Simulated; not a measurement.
**Mg5SiN2, before and after**

This trial cell of Mg5SiN2 was written down by chemical analogy (Cmcm, No. 63). Its size is a guess.

start:

Space group Cmcm (No. 63). a = 4.030 Å, b = 10.580 Å, c = 10.820 Å, α = 90.00°, β = 90.00°, γ = 90.00°
```json
{"atom": "Mg", "site": "8f", "symmetry": "m..", "x": "0.0000", "y": "0.0480", "z": "0.3830"}
{"atom": "Mg", "site": "8f", "symmetry": "m..", "x": "0.0000", "y": "0.3120", "z": "0.4300"}
{"atom": "Mg", "site": "4c", "symmetry": "m2m", "x": "0.5000", "y": "0.2600", "z": "0.2500"}
{"atom": "Si", "site": "4c", "symmetry": "m2m", "x": "0.0000", "y": "0.1900", "z": "0.2500"}
{"atom": "N", "site": "8f", "symmetry": "m..", "x": "0.5000", "y": "0.3650", "z": "0.4400"}
```

Computed with DFT PBE, scalar-relativistic, plane waves, PAW. Cutoff 420 eV, Gaussian smearing, Γ-centred meshes. Cell and atoms relax first on a coarse mesh, the cell is then made exact in the group found at 0.06 to 0.08 Å, and last on a converged mesh; the steps can't lower the symmetry of their start. No spin polarisation.

end:

Space group Cmcm (No. 63). a = 3.716 Å, b = 11.279 Å, c = 13.588 Å, α = 90.00°, β = 90.00°, γ = 90.00°
```csv
atom,site,symmetry,x,y,z
Mg,8f,m..,0.0000,0.0330,0.4075
Mg,8f,m..,0.0000,0.2909,0.4330
Mg,4c,m2m,0.5000,0.3345,0.2500
Si,4c,m2m,0.0000,0.1630,0.2500
N,8f,m..,0.5000,0.3638,0.4635
```

The symmetry stays Cmcm (No. 63). The volume per atom grows by 23.4 %, from 14.4 to 17.8 Å³. The shortest distance goes from 2.03 Å (Mg–N) to 2.05 Å (Mg–N).

```
Volume per atom                             : 17.80 Å³
Density                                     : 2.07 g/cm³
Formation energy                            : −0.26 eV/atom
Gap on the 10×10×4 mesh of the 16-atom cell : 0 eV (a metal)
```

Formation energies are uncorrected and refer to the elements' standard structures at the same level (N₂ as a molecule). It lies below the elements, which doesn't yet make it stable against other compounds or structures.

The last run used Gaussian smearing of 0.10 eV. Symmetry constrained the relaxation, so the result can be a saddle point.

Wall time of the runs with 16 atoms in the input, where recorded: PBE single point (2 runs), 1.7 to 1.8 min each; PBE cell relaxation (2 runs), 74 s to 9.6 min each. They ran on one thread of Intel Xeon Platinum 8259CL (Skylake/Cascade Lake). Launch command: `dft run input.yaml --threads 1 --pin off --max-ram 2560MiB --backend cpu --events-out ev --progress --plain --runs-dir out`. The times give a sense of scale, and aren't a controlled comparison. The hosts were shared, so the times are rough. The program was a development build.
